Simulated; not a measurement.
## Notes on Cs₂PdI₂Br₄

```xyz
9
Lattice="-4.2167 4.2167 4.6539 4.2167 -4.2167 4.6539 4.2167 4.2167 -4.6539" Properties=species:S:1:pos:R:3 pbc="T T T"
I     0.0000    0.0000    3.2338
I     0.0000    0.0000    6.0739
Br    1.6842    1.6842    0.0000
Br    2.5326   -2.5326    4.6539
Br    2.5326    2.5326    4.6539
Br   -2.5326    2.5326    4.6539
Cs    0.0000    4.2167    2.3269
Cs    4.2167    0.0000    2.3269
Pd    0.0000    0.0000    0.0000
```

Method: PBE, no spin polarisation; PAW, plane waves to 420 eV, 6×6×6 Γ-centred mesh, fermi-dirac occupations (width 0.1 eV), atoms fixed.

Metal or insulator? Give the gap.

The gap is 0.72 eV, indirect (the least direct gap found is 0.88 eV).

Is it stable against the elements?

-0.94 eV an atom against the elements' usual phases (free molecules for gases, crystals otherwise, with no correction for O₂ or N₂), so it is bound against them; other compounds may still compete. Relaxing would lower it.

Which orbitals make up the band edges?

Within 0.7 eV of the edges, the states project mainly on Br p (46 %), I p (32 %) and Pd d (21 %) below the gap and on I p (78 %) above it.

Is the cell too large or too small?

The pressure is 2.0 GPa (compression positive), so with the atoms held at these fractions the cell would first expand; the forces are large, so a full relaxation may end otherwise. The principal stresses 0.1, 3.0, 3.0 GPa differ, so its shape would change too.

Where is the largest force?

The largest is on Br3 (and as large on other atoms): 0.97 eV/Å, components (0.69, 0.69, 0.00). It makes 180° with the line to a nearest neighbour, Pd9 at 2.38 Å, pointing away from it.

How is the charge shared?

Bader charges in e: Cs +0.84, Pd +0.38, I -0.10, Br -0.46. In the mean Cs gives up most and Br takes most.

Origin: a known structure type with other elements, at an estimated volume, so it need not be a known compound. Caveats: no spin-orbit coupling, which can shift this gap by tenths of an eV.

Time and hardware: the run behind this (9 atoms in its input) needed 3.2 min of wall time on one thread (processor not recorded). The program was a development build.
